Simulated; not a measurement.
The calculation used DFT PBE, scalar-relativistic, plane waves, PAW. All cells share a 420 eV cutoff and Γ-centred k meshes spaced at most about 0.3 Å⁻¹ (about 0.25 or finer for metals, 2π included). Spin is collinear.

Each guess is relaxed in cell and atoms at zero pressure, on a coarse mesh first where it starts far from rest and then on a converged one. The steps can't lower the symmetry of the start, but it can rise. Energies are static (0 K, no zero-point motion).

Two unrelaxed guesses for InWS4:

A.

```
In W S
1.0
     4.86511    0.00000    0.00000
     0.00000    4.86511    0.00000
     0.00000    0.00000    6.94276
In W S
1 1 4
Direct
  0.50000 0.50000 0.50000
  0.00000 0.00000 0.00000
  0.50000 0.00000 0.76288
  0.00000 0.50000 0.23712
  0.50000 0.00000 0.23712
  0.00000 0.50000 0.76288
```

B.

```
In W S
1.0
     0.00000    3.98461    3.98461
     3.98461    0.00000    3.98461
     3.98461    3.98461    0.00000
In W S
1 1 4
Direct
  0.25000 0.25000 0.25000
  0.00000 0.00000 0.00000
  0.12283 0.62572 0.62572
  0.62572 0.12283 0.62572
  0.62572 0.62572 0.62572
  0.62572 0.62572 0.12283
```

Task: Do they relax into the same structure? If not, which is lower?

Result: No. A ends lower, by 1.37 eV/atom. A: P4/mmm at 27.4 Å³/atom → P4/mmm at 19.4 Å³/atom; B: F-43m at 21.1 Å³/atom → F-43m at 17.5 Å³/atom. Counting S atoms around In and W (those within 1.25 times the shortest such distance or 1.15 times the sum of covalent radii, 1.27 where that leaves under three; the shortest distance is added where it exceeds 1.18 times the sum of covalent radii), the end of A has In 8, W 8 and the end of B has In 12 from 3.1 Å, W 12. End of A. Conventional cell: a = 4.260 Å, c = 6.419 Å. In is surrounded by 8 S at 2.78 Å; S is surrounded by 2 W at 2.56 Å, 2 In at 2.78 Å, 1 S at 2.83 Å and 4 S at 3.01 Å; W is surrounded by 8 S at 2.56 Å. End of B. Conventional cell: a = 7.495 Å. In has 12 S at 3.11 Å and 4 W at 3.25 Å; S has 6 S at 2.60–2.70 Å, 3 W at 3.10 Å and 3 In at 3.11 Å; W is surrounded by 12 S at 3.10 Å and 4 In at 3.25 Å.

Ends held by symmetry can be saddle points. Spin–orbit coupling, which can matter for W, is left out. The magnetic state reached may not be the lowest. Some structure types and database cells were kept out of the candidates from the start, so a known form may be missing.
